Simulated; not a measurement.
## ¹⁴N nuclear quadrupole resonance in VN under strain

Cell: a structure deposited in the COD, relaxed with PBE at fixed cell and then changed (z compressed by 3 %, ions relaxed).

```
V N
1.0
     0.00000    2.06400    2.00208
     2.06400    0.00000    2.00208
     2.06400    2.06400    0.00000
V N
1 1
Direct
  0.00000 0.00000 0.00000
  0.50000 0.50000 0.50000
```

Sites (sets of like atoms) are named by element and the number of their first atom in this list.

The numbers come from a DFT calculation (PBE, plane waves and PAW, scalar-relativistic, collinear spin, 420 eV cutoff, Γ-centred 19×19×19 k-points, Fermi–Dirac smearing 0.05 eV). Start moments as typed (μB): 2 on each V, none on the rest.

¹⁴N: I = 1, Q = 20.44 mb (year-2017 value). Static lattice, zero field.

(1) The simulated lines lie at 0.340 MHz. What are |C_Q|, η and |V_zz| at N?

Answers

(1) For I = 1 the lines are ν± = (3/4)|C_Q|(1 ± η/3) and ν₀ = |C_Q|η/2. Here |C_Q| = 0.453 MHz, η = 0.00 and |V_zz| = 0.92 × 10²¹ V/m². The calculation gives V_zz negative; the lines don't show the sign. The site has 6 V at 2.00–2.06 Å.

An axis of threefold or higher order runs through N, so V_zz lies along it and η is zero.

The run finds no gap above 0.1 eV (a metal, or nearly one), so the gradients can move by 10 % or more with the k-mesh. At this changed cell the PBE pressure is 8 GPa. The start moments die out, and the run ends without spin.

The relaxation (1 step) took 39 s of wall time (39 s of CPU time) and 0.64 GiB at its peak, on 1 thread of Intel Xeon Platinum 8259CL CPU @ 2.50GHz (Skylake/Cascade Lake) (x86_64; 16 cores open to the job, memory cap 3.0 GiB, no GPU), a shared host with a load of 0.4 a core.
